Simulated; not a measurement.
CsCl-type ZrPt

**The experiment.** The Crystallography Open Database holds a cell as deposited of cubic ZrPt (space group Pm-3m), temperature not stated (1964): a = 3.310 Å, 18.13 Å³/atom.

The computed numbers are results of PBE, scalar-relativistic (no spin polarisation) in a plane-wave PAW code at 420 eV, Γ-centred 10×10×10 mesh, 0.05 eV Gaussian smearing; PAW files: the program's generated set soft_2.

```
Zr Pt
1.0
     3.35440    0.00000    0.00000
     0.00000    3.35440    0.00000
     0.00000    0.00000    3.35440
Zr Pt
1 1
Direct
  0.00000 0.00000 0.00000
  0.50000 0.50000 0.50000
```

The start was a prototype's sites filled with these elements; the Crystallography Open Database holds the compound in this structure.

The geometry was relaxed with PBE and stays fixed; the gap of the first row includes a band path, the others are on their meshes. A negative pressure means that the level wants a smaller cell.

```csv
level,k-mesh,gap (eV),P (GPa),rough cost (core-min)
PBE,10×10×10,metal,0.0,–
PBEsol,10×10×10,metal,-6.1,0.05
r²SCAN,"10×10×10, 500 eV",metal,-2.1,0.14
LDA,10×10×10,metal,-9.9,0.05
```

What do the gap and the pressure become under PBE with spin–orbit coupling (10×10×10)?

Gap zero (metallic), pressure -0.2 GPa; cost of the order of 23 core-seconds.

**Reading the ladder.**

To first order a pressure P at this geometry moves the equilibrium volume by ΔV/V ≈ P/B0, with B0 = 169 GPa from PBE's equation of state: r²SCAN −2.08/168.5 = −1.2 %, about 18.6 Å³/atom; PBEsol −6.14/168.5 = −3.6 %, about 18.2 Å³/atom; LDA −9.86/168.5 = −5.8 %, about 17.8 Å³/atom (from 18.87). These are estimates, not relaxations.

The database's cell has 18.13 Å³/atom; among these estimates PBEsol comes closest.

The pressures rise from LDA over PBEsol to PBE. The gradient terms favour an uneven density and so weaken the binding; PBEsol's are smaller than PBE's, and LDA has none.

**Comparison.** The computed cell (3.354 Å, 18.87 Å³/atom) differs from the database's by +4.1 % in volume, about +1.3 % in length. PBE usually overestimates volumes by a few per cent. Spin–orbit coupling, left out, also moves the volume of such heavy elements' compounds.

Pressures are a third of the stress tensor's trace; costs are rough, on shared cores (Arm Neoverse V1).
